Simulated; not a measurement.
Structure: ScB3N4 as one 8-atom ordering (Pm) on the wurtzite lattice (it has left that coordination), at its r2SCAN minimum. It is monoclinic, Pm (No. 6); conventional cell a = 4.456 Å, b = 2.645 Å, c = 5.535 Å, β = 90.8°, 8.15 Å³ an atom. B has 3 N at 1.46–1.53 Å; B has 3 N at 1.47 Å; B has 4 N at 1.55–1.61 Å; Sc has 7 N at 2.02–2.64 Å; N has 3 B at 1.46–1.60 Å and 1 Sc at 2.29 Å; N has 2 B at 1.47–1.55 Å and 2 Sc at 2.02 Å; N has 3 B at 1.53–1.61 Å and 2 Sc at 2.64 Å; N has 2 B at 1.47 Å and 2 Sc at 2.07–2.59 Å.

```
CELL_PARAMETERS angstrom
4.45605 0.00000 -0.03478
0.00000 2.64528 0.00000
-0.03694 0.00000 5.53458
ATOMIC_POSITIONS crystal
B 0.04375 0.00000 0.74057
B 0.89791 0.50000 0.19552
B 0.55519 0.50000 0.83849
Sc 0.46644 0.00000 0.37763
N 0.71549 0.00000 0.74154
N 0.57963 0.50000 0.11875
N 0.21640 0.50000 0.73433
N 0.02520 0.00000 0.25316
```

3 runs of a PAW code on this cell differ in the functional (and in the settings that go with it). Levels are in eV from each run's valence top; v1 is the last filled band, c1 the first empty one.

Run A, mean stress 0.0 GPa (compression positive):

| point | v5 | v3 | v1 | c1 | c2 | c3 |
| --- | --- | --- | --- | --- | --- | --- |
| Γ | -2.35 | -1.75 | -0.10 | 1.19 | 4.84 | 4.89 |
| Z | -3.89 | -2.60 | -1.42 | 1.23 | 4.21 | 4.52 |
| D | -4.06 | -1.98 | -1.03 | 1.15 | 3.34 | 3.74 |
| B | -2.42 | -1.55 | 0.00 | 1.26 | 4.58 | 4.70 |

Run B, mean stress -2.0 GPa (compression positive):

| point | v5 | v3 | v1 | c1 | c2 | c3 |
| --- | --- | --- | --- | --- | --- | --- |
| Γ | -2.43 | -1.85 | -0.11 | 2.88 | 6.59 | 6.91 |
| Z | -4.07 | -2.69 | -1.42 | 2.87 | 5.89 | 6.27 |
| D | -4.25 | -2.02 | -1.15 | 2.78 | 4.92 | 5.42 |
| B | -2.52 | -1.63 | 0.00 | 2.97 | 6.20 | 6.36 |

Run C, mean stress -2.0 GPa (compression positive):

| point | v5 | v3 | v1 | c1 | c2 | c3 |
| --- | --- | --- | --- | --- | --- | --- |
| Γ | -2.42 | -1.84 | -0.11 | 2.12 | 5.83 | 6.15 |
| Z | -4.05 | -2.68 | -1.42 | 2.11 | 5.12 | 5.50 |
| D | -4.23 | -2.03 | -1.14 | 2.03 | 4.16 | 4.67 |
| B | -2.52 | -1.63 | 0.00 | 2.22 | 5.43 | 5.61 |

Q: Match the runs to r2SCAN, HSE06, PBE0.

A: A is r2SCAN, B is PBE0, C is HSE06. In order of the gap: r2SCAN 1.09, HSE06 1.98, PBE0 2.73 eV. The stress vanishes for r2SCAN, which relaxed the cell.

No spin polarisation. The prototype was imposed, so other structures may be more stable.

The program warns that its thresholds are loose for a hybrid's stress.

The meshes of the hybrids are coarse, so their gaps aren't converged to the digits shown.

Wall time of the runs with 8 atoms in the input: PBE band structure, 5 s; r2SCAN single point, 9.8 s; r2SCAN relaxation, 34 s; PBE relaxation, 63 s; PBE0 single point, 74 s; HSE06 single point, 74 s. They ran on 4 threads of Intel Xeon Platinum 8488C (Sapphire Rapids). Launch command: `dft run input.yaml --threads 4 --pin off --max-ram 6451MiB --backend cpu --events-out ev --progress --plain --runs-dir out`. The times give a sense of scale, and aren't a controlled comparison. The hosts were shared, and the program was a development build.
